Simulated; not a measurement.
Input

```yaml
crystal:
  lattice:
    - [-1.776624607, 1.776500642, 1.2139680158]
    - [1.776500642, -1.776624607, 1.2139680158]
    - [2.8849409755, 2.8849409755, -1.2141950579]
  atoms:
    - { symbol: Cr, position: [8.0178e-06, 0.9999919822, 1.0], spin: 1.5 }
    - { symbol: Cr, position: [0.7499919822, 0.2500080178, 0.5], spin: 1.5 }
hamiltonian:
  xc: r2scan
  pseudopotentials:
    kind: paw
    paw:
      Cr: "pseudopotentials/Cr.paw"
basis:
  ecutwfc: 500
  fft_grid_basis: typed
kpoints:
  mp_grid: { grid: [17, 17, 9], shift: [0, 0, 0] }
magnetization:
  spin_polarized: true
scf:
  occupations: { method: fermi_dirac, width: 0.05 }
  lower_state_search: "off"
output:
  stress: true
  write_density: true
  write_potential: true
  elf: true
  volumetric_format: npy
```

Output

```
Engine: dft, x86_64-unknown-linux-gnu
Pseudopotentials: kind: paw
Pseudopotential: Cr, paw, valence charge 14, recommended cutoff 500 eV (meta_gga) 
Functional definition: r2SCAN
  parameter k0 = 0.174
  parameter k1 = 0.065
  parameter a1 = 4.9479
  exchange = r2scan_x(k0 = k0, k1 = k1, a1 = a1)
  correlation = r2scan_c
Crystal: 2 atoms, lattice volume = 24.887 Å³
Basis set: ecut = 500 eV, 615 PW (Γ), exchange–correlation on 96×96×128 points (64 copies of the dense FFT grid, shifted against one another)
Bands: 20, of which v1, the nominal top of the filled ones, is band 14 counted from 1 (13 counted from 0)
Symmetry: 4 space group operations
Space group: C2/c (ITA 15), of the structure as read, at distance tolerance 2.9e-5 Å
Magnetic group: BNS 15.85 (UNI 92), of the structure as read, at distance tolerance 2.9e-5 Å
k-points: 693 of 2601
Non-local potential: Cr, projectors of the file, l = 0: 3, l = 1: 2, l = 2: 3, l = 3: 1
PAW form: soft (Blöchl's): semilocal exchange-correlation on the pseudo side does not see the compensation charge
PAW frozen core: Cr, regenerated for the run's functional (the file was generated under x = pbe(κ = 0.804, μ = 0.2195149727645171), c = pbe(β = 0.06672455060314922))
PAW one-centre angular grid: Cr, 590 points (default); XC on 160 Gauss nodes
Initial density: superposition of atomic densities (chi_scale 0.1, normalization cell)
Starting moments: Σ|m| = 3 μB on 2 of 2 sites
Initial wavefunctions: pseudopotential atomic-orbital guess
Functional: x = r2scan, c = r2scan; τ floored in thin density (d = 2e-4 eV/Å³)
SCF iter   1: F=-6758.406095 eV  HF=-6766.382608 eV  |F-HF|=7.98e0  |Δ(HF+E_count)|=         —  Δρ=2.04e-1 (↑2.04e-1 ↓5.61e-2)  dr2=1.11e1  dr2_τ=1.02e-1  dr2_m=2.08e0  M=1.049 μB ∫|m|=1.068 μB  β_m=0.30  ethr=3.10e-3  ⟨swp⟩=3.4  Hψ=102464  notcnv=0
SCF iter   2: F=-6762.907294 eV  HF=-6764.209508 eV  |F-HF|=1.30e0  |Δ(HF+E_count)|=    2.17e0  Δρ=1.20e-1 (↑1.20e-1 ↓4.06e-2)  dr2=3.06e0  dr2_τ=5.68e-2  dr2_m=1.03e0  M=1.028 μB ∫|m|=1.057 μB  β_m=0.30  ethr=3.10e-3  ⟨swp⟩=2.0  Hψ=68377  notcnv=0  defer=771  κ⁻¹=1.0e0(r=1)
SCF iter   3: F=-6764.162576 eV  HF=-6764.009115 eV  |F-HF|=1.53e-1  |Δ(HF+E_count)|=   2.00e-1  Δρ=5.17e-2 (↑5.17e-2 ↓5.13e-2)  dr2=1.47e-1  dr2_τ=2.20e-2  dr2_m=5.35e-1  M=0.978 μB ∫|m|=1.007 μB  β_m=0.30  ethr=3.10e-3  ⟨swp⟩=2.3  Hψ=61217  notcnv=0  defer=746  κ⁻¹=2.0e-3(r=2)
SCF iter   4: F=-6764.229178 eV  HF=-6764.129046 eV  |F-HF|=1.00e-1  |Δ(HF+E_count)|=   1.20e-1  Δρ=4.73e-2 (↑3.47e-2 ↓4.73e-2)  dr2=4.46e-2  dr2_τ=1.13e-2  dr2_m=3.80e-1  M=0.828 μB ∫|m|=0.863 μB  β_m=0.30  ethr=5.25e-4  ⟨swp⟩=2.2  Hψ=67492  notcnv=0  defer=652  κ⁻¹=1.0e-4(r=3)
SCF iter   5: F=-6764.278817 eV  HF=-6764.187943 eV  |F-HF|=9.09e-2  |Δ(HF+E_count)|=   5.89e-2  Δρ=3.73e-2 (↑3.52e-2 ↓3.73e-2)  dr2=1.89e-3  dr2_τ=8.44e-3  dr2_m=2.99e-1  M=0.671 μB ∫|m|=0.714 μB  β_m=0.30  ethr=1.59e-4  ⟨swp⟩=2.1  Hψ=45033  notcnv=0  defer=646  κ⁻¹=1.3e-5(r=4)
...
SCF 1 converged in 22 iterations: F = -6764.366528 eV  dr2 = 8.76e-13
this state was not tested for a lower state beside it, because the mixer in use, unlike msr1, does not test its closes by its own steps (another_mixer; see scf.mixing.algorithm and scf.lower_state_search)
SCF converged after 22 iterations
Magnetization: -0.0000 μB (14.0000 up, 14.0000 down)
Absolute magnetization: 0.0000 μB (∫|ρ↑−ρ↓|, with the PAW one-centre terms)
Spin contamination: 0.0000 ħ² per cell (⟨S²⟩ above its minimum at these occupations)
Per-site moments (μB) at R_I (Å): [(-8.082170563391798e-6, 1.0015236156458678), (-8.082170563188332e-6, 1.0015236156458678)]
Free energy (F): -6764.366528 eV
Harris-Foulkes:  -6764.366528 eV  (|F-HF|=1.32e-9)
Internal energy: -6764.354819 eV  (E = F + TS)
E sigma→0 (E₀):  -6764.360674 eV
Entropy (-TS):   -0.011709 eV (-5.854 meV/atom)
Fermi energy:    17.564945 eV
--- Per-component energies (eV) ---
  E_band       = -366.901634
  E_kinetic    = 683.917687
  E_local      = -2492.690935  (includes V_loc(G=0)·N_el)
  E_nonlocal   = 156.749322
  E_hartree    = 1075.808111
  E_xc         = -274.609396
  E_vxc        = -399.569793  (∫ρ·V_xc dr)
  E_paw        = -2403.652102  (= ΣΔE_a)
  E_vpaw       = -492.153808  (= ΣTr[D̂ρ^β])
  E_aug_tail   = 0.000480  (compensation charges beyond the density's cutoff)
  E_vtau       = 25.229161  (kinetic-family band-sum trace: ∫τ·v_τ [+ j·A + Jᵃ·Aᵃ] dr)
  E_ewald      = -3509.333332
  E_core_change = -0.544655  (= ΣΔE_core)
  E_smearing   = -0.011709  (= −TS)
  E_closure    = 0.000000  (closes the sum)
  Σ components = -6764.366528   (vs F -6764.366528, Δ=0.00e0)
--- Stress (GPa, compression-positive) ---
      -17.435958      -0.561018       0.015261
       -0.561018     -17.435958       0.015261
        0.015261       0.015261     -17.001007
  P = ⅓ Tr σ = -17.2910 GPa (-172.910 kbar)
--- Band table (eV; the first three rows and the last of 1386) ---
  k-point 0 ↑: bands = ["-56.9922", "-56.7996", "-27.4162", "-26.9372", "-26.6991", "-26.5945", "-26.5900", "-26.5247", "9.6180", "13.5600", "15.8167", "15.9819", "16.7234", "18.1923", "18.4807", "18.4888", "18.7721", "19.2503", "19.2900", "20.0688"]
  k-point 1 ↑: bands = ["-56.9865", "-56.8055", "-27.3902", "-26.9314", "-26.7103", "-26.5904", "-26.5888", "-26.5525", "9.7552", "13.5392", "15.8228", "15.9637", "16.7820", "18.0456", "18.3525", "18.5584", "18.5584", "19.1543", "19.3225", "20.0476"]
  k-point 2 ↑: bands = ["-56.9700", "-56.8224", "-27.3151", "-26.9145", "-26.7384", "-26.6324", "-26.5856", "-26.5828", "10.1567", "13.4225", "15.8599", "15.9226", "16.9555", "17.5621", "17.7188", "18.6130", "18.6631", "18.8821", "19.4127", "19.9935"]
  k-point 692 ↓: bands = ["-56.8557", "-56.8526", "-27.3721", "-27.3651", "-26.7098", "-26.6967", "-26.6336", "-26.6315", "13.4255", "13.4872", "15.1364", "15.1435", "17.7054", "17.7327", "19.0750", "19.0816", "19.7731", "19.7943", "20.0530", "20.2604"]
```

Command:

```sh
dft run input.yaml --threads 2 --pin off --max-ram 6144MiB --backend cpu --events-out ev --progress --plain --runs-dir out
```

On 2 threads of Intel(R) Xeon(R) Platinum 8259CL CPU @ 2.50GHz (Skylake/Cascade Lake) (shared host) this took about 170 s of wall time and 320 s of CPU time.
